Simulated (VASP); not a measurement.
# C₃NH₃O: constrained RPA: how the levels kept from screening move one pair's Coulomb integrals

C₃NH₃O, molecule in box, 8 atoms in the cell. PBE, constrained RPA for the effective Coulomb interaction; PAW potentials C_GW, O_GW, N_GW, H_GW (PBE set).

Room added around the molecule (Å): 8; Target states: HOMO and LUMO; Empty bands asked for: 381; Cutoff of the response function (eV): 80.

## Input

INCAR.step1:
```
ENCUT = 420
PREC = Accurate
ISMEAR = -1
SIGMA = 0.02
LASPH = T
EDIFF = 1E-7
GGA = PE
ALGO = Normal
NELM = 150
LWAVE = T
LCHARG = F
```

INCAR.step2, as INCAR.step1 but for:
```
- NELM = 150
+ NELM = 40
+ NELMIN = 12
+ NBANDS = 394
+ LOPTICS = T
```

INCAR.step3:
```
ENCUT = 420
PREC = Accurate
ISMEAR = -1
SIGMA = 0.02
LASPH = T
GGA = PE
ALGO = CRPA
NBANDS = 396
ENCUTGW = 80
PRECFOCK = Fast
LOCALIZED_BASIS = BLOCH
LWAVE = F
LCHARG = F
NTARGET_STATES = 13 14
```

INCAR.step4, as INCAR.step3 but for:
```
+ NCRPA_BANDS = 13 14
```

INCAR.step5 to INCAR.step6 change the same tag again: NCRPA_BANDS = 12 13 14 15, 11 12 13 14 15 16.

KPOINTS:
```
k-points
0
Gamma
  1 1 1
```

POSCAR:
```
H3C3NO
1.0
   11.4400000000      0.0000000000      0.0000000000
    0.0000000000     11.6800000000      0.0000000000
    0.0000000000      0.0000000000      9.4800000000
C O N H
3 1 1 3
Direct
    0.4639991200      0.5725556500      0.5333386100
    0.5571197500      0.5097731100      0.4930959900
    0.4001617200      0.4155265400      0.4562499900
    0.5169274400      0.4081207100      0.4431276300
    0.3632823400      0.5103381900      0.5087816400
    0.4618662600      0.6574272200      0.5779166700
    0.6502753500      0.5225214000      0.4923786900
    0.3497246500      0.3425727800      0.4220833300
```

Commands (each step's output is kept before the next begins):
```
cat potpaw_PBE.64/C_GW/POTCAR potpaw_PBE.64/O_GW/POTCAR potpaw_PBE.64/N_GW/POTCAR potpaw_PBE.64/H_GW/POTCAR > POTCAR
cp INCAR.step1 INCAR
mpirun -np 4 vasp_std > vasp.out
cp INCAR.step2 INCAR
mpirun -np 4 vasp_std > vasp.out
cp INCAR.step3 INCAR
mpirun -np 4 vasp_std > vasp.out
rm WFULL*.tmp
cp INCAR.step4 INCAR
mpirun -np 4 vasp_std > vasp.out
rm WFULL*.tmp
cp INCAR.step5 INCAR
mpirun -np 4 vasp_std > vasp.out
rm WFULL*.tmp
cp INCAR.step6 INCAR
mpirun -np 4 vasp_std > vasp.out
```

## Result

- Smallest screened Coulomb mean in the table (eV): 7.30
- Largest (eV): 7.36

The same integrals with different levels kept from screening:

| Transitions left out of the screening | Number of target states | Screened Coulomb mean (eV) | Screened exchange between states (eV) | Bare exchange between states (eV) |
|---|---|---|---|---|
| nothing | 2 | 7.30 | 0.60 | 1.80 |
| HOMO and LUMO (bands 13 to 14) | 2 | 7.32 | 0.95 | 1.80 |
| HOMO-1 to LUMO+1 (bands 12 to 15) | 2 | 7.32 | 0.95 | 1.80 |
| HOMO-2 to LUMO+2 (bands 11 to 16) | 2 | 7.36 | 0.97 | 1.80 |

Target levels:

| Band | Energy (eV) | Occupation |
|---|---|---|
| 13 | -6.02 | 1.00 |
| 14 | -0.94 | 0.00 |

VASP 6.6.1 took 185 s on 4 cores (AMD EPYC 7R13 (Zen 3)), a shared host.
